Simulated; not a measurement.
# Al2O3: melt and quench

The task, for Al2O3: make an amorphous cell by melting and quenching in short dynamics.

All numbers below are computed with an electronic-structure code (DFT PBE, scalar-relativistic, plane waves, PAW).

**1. The system as given**

The cell holds 25 atoms (Al10O15): a = 6.571 Å, b = 6.600 Å, c = 6.295 Å, α = 90.12°, β = 90.25°, γ = 89.62°.

It is the last frame of an earlier stage of the same melt, run at 2160 K.

Structure file:

```
Al O
1.0
     6.57122    0.02182   -0.01387
     0.02182    6.59968   -0.00688
    -0.01387   -0.00688    6.29507
Al O
10 15
Cartesian
  1.8105 1.4072 3.9589
  4.3334 0.9254 3.3103
  5.9381 6.0849 5.5410
  6.3814 3.7490 3.5399
  3.3657 2.6364 1.7504
  1.1072 5.6479 1.6390
  4.8395 4.0582 6.0359
  1.9371 3.5134 5.7287
  2.9989 0.0955 0.1186
  0.3200 1.6771 1.4183
  3.4954 0.8915 1.8330
  0.8556 0.6443 2.8457
  4.7238 5.7036 0.4219
  2.6804 0.2321 4.7771
  3.1908 2.5827 3.4658
  1.1053 4.6115 2.8606
  0.4626 4.3952 5.9434
  5.6758 2.7509 1.9790
  0.7881 2.4978 4.7752
  1.7249 2.8069 1.1939
  0.8042 0.3726 0.4241
  2.5800 5.0495 0.4930
  3.9537 2.4567 6.1889
  5.6998 0.8087 4.4136
  5.0451 4.6719 4.3920
```

**2. Langevin stage at 1200 K**

One k point, a Fermi-Dirac width of 0.103 eV and a fixed cell.

The input, input.yaml:

```yaml
crystal:
  lattice:
    - [6.571224, 0.021815, -0.013868]
    - [0.021815, 6.59968, -0.006876]
    - [-0.013868, -0.006876, 6.295072]
  atoms:
    - { symbol: Al, position: [0.2761438448, 0.2129702122, 0.6297317459] }
    - { symbol: Al, position: [0.6601046847, 0.1385909604, 0.5274681718] }
    - { symbol: Al, position: [0.9024597311, 0.919941981, 0.8832036115] }
    - { symbol: Al, position: [0.9704351299, 0.565444916, 0.5650766532] }
    - { symbol: Al, position: [0.511456538, 0.3980787983, 0.279621341] }
    - { symbol: Al, position: [0.1662096465, 0.8555089953, 0.2616680109] }
    - { symbol: Al, position: [0.7364584636, 0.6134702431, 0.9611276978] }
    - { symbol: Al, position: [0.2949403076, 0.5323345774, 0.9112647895] }
    - { symbol: Al, position: [0.4563722633, 0.0129888107, 0.0198545393] }
    - { symbol: Al, position: [0.0483268829, 0.2541956594, 0.2256796185] }
    - { symbol: O, position: [0.5321006297, 0.1336303924, 0.2925045808] }
    - { symbol: O, position: [0.1308375229, 0.0976628651, 0.4524446401] }
    - { symbol: O, position: [0.7161418071, 0.8619279822, 0.0695432064] }
    - { symbol: O, position: [0.4093946649, 0.0346110066, 0.7597963893] }
    - { symbol: O, position: [0.4854354907, 0.3903036647, 0.5520480351] }
    - { symbol: O, position: [0.1668487806, 0.6986704562, 0.4555519207] }
    - { symbol: O, position: [0.0701840658, 0.666718087, 0.9450201195] }
    - { symbol: O, position: [0.8630334622, 0.4143050036, 0.3167266622] }
    - { symbol: O, position: [0.1202751842, 0.3788671585, 0.7592468536] }
    - { symbol: O, position: [0.2614803284, 0.4246364614, 0.1906955706] }
    - { symbol: O, position: [0.1223445, 0.0561200194, 0.0677006825] }
    - { symbol: O, position: [0.3902566428, 0.7639018254, 0.0800021624] }
    - { symbol: O, position: [0.6025175146, 0.371286198, 0.9848651074] }
    - { symbol: O, position: [0.8684768741, 0.1204002135, 0.7031707091] }
    - { symbol: O, position: [0.7668897845, 0.7060938912, 0.7001476953] }
  symmetry: { detect: false }
basis:
  ecutwfc: 420
  xc_grid: 1
kpoints:
  mp_grid: { grid: [1, 1, 1], shift: [0.0, 0.0, 0.0] }
hamiltonian:
  xc: pbe
scf:
  occupations: { method: fermi_dirac, width: 0.1034 }
  lower_state_search: "off"
  convergence: { dr2_threshold: 1.0e-05 }
output:
  forces: true
  stress: true
md:
  timestep: 2.0
  n_steps: 250
  ensemble: nvt_langevin
  friction: 0.03
  temperature: 1200.0
  initial_velocities: maxwell_boltzmann
  seed: 92349
```

Launch:

```console
dft run input.yaml --threads 2 --pin off --max-ram 5120MiB --backend cpu --events-out ev --progress --plain --runs-dir out
```

The log of the run, cut to the lines that bear on the results:

```text
Warning: scf.convergence.dr2_threshold = 1e-5 eV is looser than this run's default, which is 1e-7 eV or tighter. The error in the forces grows as the threshold's square root, so leave the key out unless less accurate forces are enough
Warning: output.stress: scf.convergence.dr2_threshold = 1e-5 eV is looser than the 2.5e-9 eV advised for a printed stress (1e-10 eV for each atom of the cell: 25). What an SCF threshold leaves in a stress goes as its square root, and in the free energy as the threshold itself, and one [...]
Warning: RAYON_NUM_THREADS=2 ignored (pool sized by the plan → 2); use --threads N
[...]
Pseudopotentials: kind: paw
Pseudopotential: Al, paw, valence charge 3, recommended cutoff 420 eV (normal), Al.paw
Pseudopotential: O, paw, valence charge 6, recommended cutoff 420 eV (normal), O.paw
Functional definition: PBE
[...]
Crystal: 25 atoms, lattice volume = 273.000 Å³
Basis set: ecut = 420 eV, 5327 PW (Γ)
Bands: 85, of which v1, the nominal top of the filled ones, is band 60 counted from 1 (59 counted from 0)
Symmetry: 1 space group operations
k-points: 1
[...]
SCF iter   1: F=—  HF=-13906.082623 eV  |F-HF|=—  |Δ(HF+E_count)|=         —  Δρ=5.43e-3  dr2=9.01e-2  ethr=1.77e-3  ⟨swp⟩=5.0  Hψ=351  notcnv=0  defer=16
[...]
md step     0: t =     0.00 fs  T =  1152.0 K  F+E_penalty+E_count = -13906.07063343 eV  E_kin = 3.722688 eV  P_inst = 9.5975 GPa  (7 SCF iters)
[...]
md step    10: t =    20.00 fs  T =  1583.1 K  F+E_penalty+E_count = -13908.07157058 eV  E_kin = 5.115929 eV  P_inst = 10.4433 GPa  (6 SCF iters)
[...]
md step    20: t =    40.00 fs  T =  1202.5 K  F+E_penalty+E_count = -13908.63839087 eV  E_kin = 3.885979 eV  P_inst = 13.9900 GPa  (6 SCF iters)
[...]
md step    30: t =    60.00 fs  T =  1382.6 K  F+E_penalty+E_count = -13909.27027205 eV  E_kin = 4.467755 eV  P_inst = 15.3733 GPa  (6 SCF iters)
[...]
md step    38: t =    76.00 fs  T =   870.9 K  F+E_penalty+E_count = -13908.77283648 eV  E_kin = 2.814220 eV  P_inst = 13.2307 GPa  (5 SCF iters)
md step    39: t =    78.00 fs  T =   861.3 K  F+E_penalty+E_count = -13908.62055851 eV  E_kin = 2.783322 eV  P_inst = 13.0718 GPa  (4 SCF iters)
```

**3. The log goes on: Langevin dynamics at 1200 K from the last frame before**

Output, continued, cut to the lines that bear on the results:

```text
md step    40: t =    80.00 fs  T =   866.1 K  F+E_penalty+E_count = -13908.56945730 eV  E_kin = 2.798712 eV  P_inst = 12.8733 GPa  (6 SCF iters)
[...]
md step    70: t =   140.00 fs  T =  1202.8 K  F+E_penalty+E_count = -13909.64484875 eV  E_kin = 3.886870 eV  P_inst = 14.0596 GPa  (6 SCF iters)
[...]
md step   100: t =   200.00 fs  T =  1151.5 K  F+E_penalty+E_count = -13910.11485051 eV  E_kin = 3.720979 eV  P_inst = 15.5334 GPa  (6 SCF iters)
[...]
md step   130: t =   260.00 fs  T =  1125.2 K  F+E_penalty+E_count = -13909.31171146 eV  E_kin = 3.636101 eV  P_inst = 9.4986 GPa  (6 SCF iters)
[...]
md step   159: t =   318.00 fs  T =  1084.9 K  F+E_penalty+E_count = -13908.37765443 eV  E_kin = 3.505874 eV  P_inst = 14.4456 GPa  (5 SCF iters)
md step   160: t =   320.00 fs  T =  1188.4 K  F+E_penalty+E_count = -13908.57007395 eV  E_kin = 3.840254 eV  P_inst = 14.0923 GPa  (6 SCF iters)
```

**4. More of the same log: Langevin dynamics at 1200 K from the last frame before**

Output, continued, cut to the lines that bear on the results:

```text
md step   161: t =   322.00 fs  T =  1427.0 K  F+E_penalty+E_count = -13908.62091139 eV  E_kin = 4.611458 eV  P_inst = 14.0696 GPa  (5 SCF iters)
[...]
md step   183: t =   366.00 fs  T =  1036.0 K  F+E_penalty+E_count = -13909.14542539 eV  E_kin = 3.347715 eV  P_inst = 12.2306 GPa  (5 SCF iters)
[...]
md step   205: t =   410.00 fs  T =  1447.6 K  F+E_penalty+E_count = -13911.03060208 eV  E_kin = 4.677823 eV  P_inst = 15.2304 GPa  (5 SCF iters)
[...]
md step   227: t =   454.00 fs  T =   909.3 K  F+E_penalty+E_count = -13909.79306158 eV  E_kin = 2.938409 eV  P_inst = 13.1475 GPa  (5 SCF iters)
[...]
md step   249: t =   498.00 fs  T =  1116.5 K  F+E_penalty+E_count = -13910.37140465 eV  E_kin = 3.607865 eV  P_inst = 11.8281 GPa  (5 SCF iters)
[...]
md step   250: t =   500.00 fs  T =   968.7 K  F+E_penalty+E_count = -13910.25494245 eV  E_kin = 3.130305 eV  P_inst = 11.8208 GPa  (6 SCF iters)
SCF converged after 6 iterations
Free energy (F): -13910.254942 eV
[...]
E sigma→0 (E₀):  -13910.254851 eV
Entropy (-TS):   -0.000183 eV (-0.007 meV/atom)
Fermi energy:    6.827598 eV
[...]
--- Forces (eV/Å), atoms counted from 1 ---
  atom   1  Al    -2.16112378    -0.70529450     1.49257697
  atom   2  Al     1.16394764     0.04532716     1.31647485
  atom   3  Al    -0.65429964     3.86411616    -1.28385561
  atom   4  Al     0.31596324    -0.48596594    -2.06962424
  atom   5  Al     0.41184807     0.45464406     1.04490138
  atom   6  Al     1.46772283     0.59257476    -0.69206896
  atom   7  Al    -0.76712597    -1.70171113     1.50003258
  atom   8  Al    -0.81089727    -0.66253173     1.36905272
[...]
--- Stress (GPa, compression-positive) ---
       11.219612       3.489660      -8.560824
        3.489682      16.650567       1.739209
       -8.560795       1.739208       3.918096
  P = ⅓ Tr σ = 10.5961 GPa (105.961 kbar)
--- MD trajectory: 250 steps, t = 0.0 → 500.0 fs ---
  final state: T = 968.7 K   F+E_penalty+E_count = -13910.25494245 eV   E_kin = 3.130305 eV
```

It took 3.3 min on 2 threads of Arm Neoverse V1, shared host; peak memory 0.36 GiB.

**5. What the atoms did**

One step in 10; energies are changes from step 0; msd is the mean square displacement from the start, the centre of mass held:

```csv
time (fs),T (K),potential energy change (meV/atom),pressure (GPa),msd O (Å²),msd Al (Å²)
0.0,1152,0.0,9.6,0.000,0.000
20.0,1583,-80.0,10.4,0.056,0.026
40.0,1203,-102.7,14.0,0.105,0.083
60.0,1383,-128.0,15.4,0.141,0.087
80.0,866,-100.0,12.9,0.174,0.107
100.0,1446,-123.6,15.8,0.206,0.092
120.0,1326,-126.3,16.5,0.163,0.134
140.0,1203,-143.0,14.1,0.136,0.119
160.0,952,-137.8,13.6,0.124,0.097
180.0,1173,-189.2,11.9,0.124,0.087
200.0,1151,-161.8,15.5,0.146,0.100
220.0,1135,-152.4,10.9,0.170,0.107
240.0,939,-116.2,7.2,0.187,0.116
260.0,1125,-129.6,9.5,0.190,0.119
280.0,1208,-137.7,16.8,0.157,0.114
300.0,1006,-137.8,15.2,0.218,0.100
320.0,1188,-100.0,14.1,0.276,0.149
340.0,1590,-82.2,13.9,0.309,0.203
360.0,1230,-122.8,13.3,0.318,0.225
380.0,979,-113.2,8.9,0.257,0.237
400.0,1255,-137.4,14.3,0.200,0.165
420.0,1087,-157.5,14.8,0.159,0.113
440.0,828,-152.0,12.9,0.163,0.090
460.0,872,-152.4,12.8,0.139,0.101
480.0,840,-139.3,13.9,0.135,0.131
500.0,969,-167.4,11.8,0.148,0.126
```

time (fs), T (K) and a bar:
```
      0.0       1152 ########
     22.0       1588 ####################
     44.0       1284 ############
     66.0       1937 ##############################
     86.0       1236 ##########
    108.0       1201 #########
    130.0       1009 ####
    152.0       1125 #######
    174.0       1113 #######
    196.0        923 #
    218.0       1157 ########
    240.0        939 ##
    260.0       1125 #######
    282.0       1300 ############
    304.0        890 
    326.0       1375 ##############
    348.0       1347 #############
    370.0       1051 #####
    392.0       1127 #######
    414.0       1397 ###############
    434.0       1057 #####
    456.0        953 ##
    478.0        874 
    500.0        969 ###
```

Pair distribution over the second half of the run:

```csv
r (Å),g O–O,g Al–O,g Al–Al
0.68,0.00,0.00,0.00
0.84,0.00,0.00,0.00
1.00,0.00,0.00,0.00
1.16,0.00,0.00,0.00
1.32,0.00,0.00,0.00
1.48,0.00,0.05,0.00
1.64,0.00,2.85,0.00
1.80,0.00,6.03,0.00
1.96,0.00,2.12,0.00
2.12,0.05,0.56,0.00
2.28,0.70,0.35,0.08
2.44,1.52,0.21,0.76
2.60,2.20,0.17,0.95
2.76,2.71,0.27,1.40
2.92,2.13,0.56,2.54
3.08,1.41,0.74,1.94
```

First peaks of g(r) (not always the tallest), and, where a minimum follows, the mean number of second-named atoms round a first-named one up to the next minimum:

```csv
pair,peak (Å),height,minimum (Å),neighbours
O–O,2.76,2.7,-,-
Al–O,1.80,6.0,2.52,4.6
```

**6. Snapshots as a file**

Positions (Å) and forces (eV/Å):

```xyz
25
Lattice="6.571 0.022 -0.014 0.022 6.600 -0.007 -0.014 -0.007 6.295" Properties=species:S:1:pos:R:3:forces:R:3 pbc="T T T" time_fs=124.0 T=1247 dE=-2.9359
Al    1.745    1.192    4.164   -0.041    0.957   -0.808
Al    4.234    0.932    3.509    0.211    0.590    1.073
Al    6.060    6.290    5.338   -0.153   -4.554    2.165
Al    6.811    3.656    3.426   -0.570    1.338   -1.315
Al    3.846    2.602    1.751   -1.292    1.149   -2.629
Al    0.998    5.596    1.483    2.003   -0.896   -0.415
Al    5.427    3.967    5.826   -1.648    0.682    0.704
Al    2.023    3.711    6.028    0.775    1.980   -0.763
Al    3.658    0.004    0.346   -2.162   -3.984   -3.313
Al    0.707    1.671    1.381   -0.024   -0.562   -0.274
O     3.772    0.787    1.739    2.104    2.055    3.328
O     1.296    0.479    2.545   -0.502    2.589    0.972
O     4.997    5.508    0.412    0.847    3.194   -1.778
O     3.150    0.407    4.923   -0.010    0.004   -0.412
O     3.256    2.464    3.399    1.063   -0.707    0.438
O     1.373    4.849    3.033   -1.008   -1.579   -0.604
O     0.252    4.286    6.611    4.999    0.221    0.851
O     5.925    2.553    2.068   -1.058    0.991    1.448
O     1.117    2.817    4.707    0.082   -1.785    0.402
O     2.001    2.708    1.039    1.443   -2.186    2.339
O     0.614    0.424    0.113    0.638    0.277    0.819
O     2.583    5.237    0.533   -1.844    0.454    0.056
O     4.052    3.167    6.146   -2.606   -3.015    1.933
O     5.778    0.927    4.362   -1.354    2.298   -3.025
O     5.639    4.698    4.307    0.106    0.496   -1.194
25
Lattice="6.571 0.022 -0.014 0.022 6.600 -0.007 -0.014 -0.007 6.295" Properties=species:S:1:pos:R:3:forces:R:3 pbc="T T T" time_fs=250.0 T=1069 dE=-2.7668
Al    1.729    1.340    3.973    0.705   -0.908   -0.714
Al    4.419    1.207    3.652   -0.797   -1.298   -0.214
Al    6.517    6.143    5.055    0.261    0.388    0.258
Al    6.454    3.752    3.253    0.827   -0.251    0.770
Al    3.533    2.524    1.775    0.449    0.582   -4.817
Al    1.346    5.670    1.565    0.687   -2.349   -1.371
Al    5.346    4.201    5.886   -1.903   -0.911    0.249
Al    2.149    3.729    5.809   -0.306   -0.626    0.587
Al    3.655    0.076    0.198   -2.330   -0.197    1.749
Al    0.623    1.745    1.374   -0.798    0.359   -1.293
O     3.781    0.692    1.909    2.519    1.026   -1.226
O     1.590    0.586    2.258   -1.438    3.328    3.451
O     5.102    6.007   -0.217    2.048   -1.278    0.278
O     3.056    0.694    4.949    0.640   -0.357   -1.327
O     3.369    2.613    3.408   -0.710    0.129    2.532
O     1.032    5.081    3.286   -0.250   -0.184   -1.461
O     0.551    4.673    6.276   -2.011   -0.013   -1.048
O     5.687    2.672    1.992    1.782    0.518    0.085
O     0.980    2.775    4.471   -0.076    1.791    0.958
O     1.794    3.074    1.172    0.669   -2.312    1.043
O     0.812    0.672    0.025   -0.654   -1.252   -1.415
O     2.830    5.085    0.507    0.098    2.791    0.466
O     4.072    2.903    6.209   -0.339    0.929    0.716
O     6.054    0.723    3.835    0.440    0.154    0.598
O     5.211    4.494    4.143    0.487   -0.070    1.137
25
Lattice="6.571 0.022 -0.014 0.022 6.600 -0.007 -0.014 -0.007 6.295" Properties=species:S:1:pos:R:3:forces:R:3 pbc="T T T" time_fs=376.0 T=1044 dE=-2.9411
Al    2.048    1.451    4.046   -1.432    2.336   -1.200
Al    4.287    0.828    3.321    0.414    0.417   -0.476
Al    6.525    6.160    4.537   -0.348   -0.695    0.949
Al    6.834    3.652    3.420   -1.113    0.025   -1.276
Al    3.920    2.486    1.539   -0.871    1.661   -0.474
Al    1.014    5.858    1.344    1.890    0.047    0.111
Al    5.598    4.223    6.094   -1.602   -2.616   -0.008
Al    2.259    3.786    6.225    0.229    0.377   -1.794
Al    3.686   -0.196    0.018    1.735    0.947    0.440
Al    0.603    1.772    1.006   -0.617   -0.244    1.429
O     4.240    0.769    1.511   -0.573   -0.454   -0.001
O     1.073    0.945    2.534    1.680   -0.109   -0.693
O     5.524    5.927   -0.020   -2.733    1.590   -0.881
O     3.138    0.131    4.514    0.503   -0.292    1.376
O     3.499    2.469    3.386   -0.135   -1.715   -1.707
O     1.025    5.203    3.001   -1.730   -1.047    1.548
O     0.714    4.426    6.559   -2.304    0.210   -0.303
O     5.883    2.919    1.634   -0.232    0.260    0.256
O     1.297    2.999    4.708    0.814   -1.908   -0.604
O     2.117    2.452    0.941    2.293    0.397    1.428
O     1.040    0.444   -0.117   -0.744    0.084   -1.489
O     2.752    5.277    0.836    0.232    0.610    0.549
O     3.943    3.331    6.134    3.274   -0.141    0.989
O     5.849    1.033    3.870   -0.166   -1.365    2.108
O     5.483    4.309    4.312    1.529    1.607   -0.261
25
Lattice="6.571 0.022 -0.014 0.022 6.600 -0.007 -0.014 -0.007 6.295" Properties=species:S:1:pos:R:3:forces:R:3 pbc="T T T" time_fs=500.0 T=969 dE=-4.1843
Al    2.294    1.698    3.696   -2.161   -0.705    1.493
Al    4.420    0.666    3.304    1.164    0.045    1.316
Al    6.445    6.011    5.080   -0.654    3.864   -1.284
Al    6.430    3.774    3.324    0.316   -0.486   -2.070
Al    3.844    2.481    1.463    0.412    0.455    1.045
Al    1.157    5.911    1.290    1.468    0.593   -0.692
Al    5.441    4.048    5.903   -0.767   -1.702    1.500
Al    2.276    3.783    5.902   -0.811   -0.663    1.369
Al    3.733   -0.148    0.073    0.059    1.521   -0.605
Al    0.661    1.863    1.297   -1.206   -2.025    0.573
O     4.290    0.754    1.563   -1.426   -0.289   -1.671
O     1.561    0.709    2.513   -1.138   -0.335   -2.639
O     5.250    5.684    0.137    0.733   -0.328    0.141
O     3.134    0.275    4.629    0.698    0.698    0.309
O     3.791    2.436    3.270   -0.387   -0.158    0.047
O     0.782    4.840    2.441   -1.052   -0.622    2.228
O     0.667    4.595    5.877    0.250   -1.220    0.080
O     5.748    2.911    1.790    0.906   -0.392   -1.625
O     1.052    2.766    4.230    1.147    0.852    1.653
O     2.007    2.845    1.302    2.589    1.109   -2.936
O     0.717    0.564   -0.020    0.319    0.653    2.159
O     2.754    5.209    0.616   -0.600    0.211    0.018
O     4.009    2.921    6.005   -0.382    1.091    0.243
O     5.963    0.758    3.975   -0.050   -1.627    0.681
O     5.277    4.656    4.282    0.569   -0.545   -1.328
```

**7. Summary of the stages**

Means over the second half of each stage, earlier sessions' stages included (the first, hottest stages at a lower cutoff are left out); the pressure holds its kinetic part:

```csv
thermostat (K),duration (fs),mean T (K),mean P (GPa),mean potential energy over the last stage (meV/atom),largest msd at the end (Å²),wall time
3000,500,2872,18.0,363,1.65,4.4 min
2160,500,2097,15.0,132,0.36,3.7 min
1200,500,1132,13.2,0,0.15,3.3 min
```

**8. Results**

| quantity | value |
| --- | --- |
| 1200 K: length | 250 steps of 2 fs |
| 1200 K: temperature, first and last step | 1152 and 969 K |
| 1200 K: temperature, second half | mean 1132 K, from 736 to 1829 K |

In words: Against a set 1200 K the second half averages 1132 K with a spread of 212 K (in equilibrium 25 atoms would scatter by about 196 K, over a far longer run). The thermostat is lowered by 1800 K within 1000 fs (some 2×10^15 K/s), far faster than any real quench. In the hottest stage of the table the atoms move only 1.65 Å² in mean square, too little to forget where they started, so this is no equilibrated liquid. Averages from a run of 500 fs with 25 atoms are rough.
